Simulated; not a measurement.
## P on an S site in KLuS2, calculated

All numbers are calculated (PBEsol, collinear spin where a state has unpaired electrons to hold, no spin-orbit coupling; PAW set soft_2, 420 eV, k-mesh 2×2×2 shifted by half a step), not measured.

The relaxed host crystal (Kohn–Sham gap 2.10 eV over the whole zone):

```
K Lu S
1.0
     1.95457    1.12847    7.23802
    -1.95457    1.12847    7.23802
     0.00000   -2.25695    7.23802
K Lu S
1 1 2
Direct
  0.50000 0.50000 0.50000
  0.00000 0.00000 0.00000
  0.26660 0.26660 0.26660
  0.73340 0.73340 0.73340
```

Supercell of 28 atoms, rows of the matrix [[0,2,-1],[-1,0,2],[2,-1,0]] times the cell vectors; P on an S site at (0.267, 0.267, 0.267) in fractions of the cell above. Atoms are relaxed at the host's cell; charged cells sit in a uniform background.

The defect was relaxed in the charges 0, -1. Distances from the P atom (Å), by shell of the perfect crystal:

| shell | perfect crystal | state A | state B |
| --- | --- | --- | --- |
| 3 Lu | 2.68 | 2.64 | 2.70 |
| 3 K | 3.13 | 3.10 | 3.12 |
| 3 S | 3.67 | 3.75 | 3.73 |
| 6 S | 3.91 | 3.94 | 3.91 |

| state | moment of the cell (μB) | moment on P (μB) | gap of the cell on the mesh (eV) | carriers |
| --- | --- | --- | --- | --- |
| A | 0.00 | 0.00 | 1.93 | none in the bands |
| B | 0.00 | 0.00 | 0.00 | in a band of the host or near its edge |

On this mesh the host's own supercell has a gap of 2.39 eV.

Problem. Which state has which charge?

Solution. A has charge -1; B has charge 0.

At charge 0 a carrier lies in a band of the host or at its edge (levels aligned by the semicore states), so it isn't shown to be bound to the defect (semilocal functionals spread carriers too far and can miss a bound one), and no level is taken from that state.

No formation energy is given for the neutral state, since the neutral cell holds a carrier in a band.

No transition between neighbouring charges can be given. Lowest charge for a Fermi level at mid gap: -1, at the conduction band bottom: -1 (among the charges 0, -1). With the Fermi level at the valence band top the state -1 costs 3.91 eV, and 2.86 eV with the Fermi level at mid gap, which lies 1.05 eV above the valence band top; atoms are taken from and to the elements' standard states.

Relaxed cell at charge -1:

```
KLuS2 P_S charge -1
1.0
    -3.9091    4.5139    7.2380
    -1.9546   -5.6424    7.2380
     5.8637    1.1285    7.2380
K Lu P S
7 7 1 13
Direct
  0.4998 0.4998 0.4998
  0.6402 0.0725 0.7890
  0.0725 0.7890 0.6402
  0.2147 0.3587 0.9260
  0.7890 0.6402 0.0725
  0.9260 0.2147 0.3587
  0.3587 0.9260 0.2147
  0.0012 0.0012 0.0012
  0.1459 0.5632 0.2846
  0.5632 0.2846 0.1459
  0.7161 0.8574 0.4284
  0.2846 0.1459 0.5632
  0.4284 0.7161 0.8574
  0.8574 0.4284 0.7161
  0.2636 0.2636 0.2636
  0.4116 0.8353 0.5536
  0.8353 0.5536 0.4116
  0.9777 0.1243 0.6985
  0.5536 0.4116 0.8353
  0.6985 0.9777 0.1243
  0.1243 0.6985 0.9777
  0.7346 0.7346 0.7346
  0.8752 0.3055 0.0195
  0.3055 0.0195 0.8752
  0.4499 0.5920 0.1609
  0.0195 0.8752 0.3055
  0.1609 0.4499 0.5920
  0.5920 0.1609 0.4499
```

Caveats: at charge 0: bands were filled unevenly over the k points at some point of the run, net starting moment lost, the odd electron ends without a moment, so a state with one unpaired electron may lie lower; semilocal functionals make gaps too small, which shifts levels too; small supercell, so energies and levels can be off by tenths of an eV; the atoms kept the symmetry of the start, so a distorted state could lie lower; the program doubts the potential alignment, as is usual in cells this small.

Time and hardware: 6 of the runs behind this took 4.5 s to 1.7 min of wall time each (median 32 s), on 8 threads of Intel Xeon Platinum 8259CL (Skylake/Cascade Lake). Among them: PBEsol single point (28 atoms), 4.5 s; PBEsol cell relaxation (4 atoms), 14 s; PBEsol relaxation (2 runs, 28 atoms), 50 to 78 s each; PBEsol phonon run, 1.7 min. Launch command: `dft run input.yaml --threads 8 --pin off --max-ram 14336MiB --backend cpu --events-out ev --progress --plain --runs-dir out`. Each time covers all that its run computed. The machines were shared, and the program was a development build.
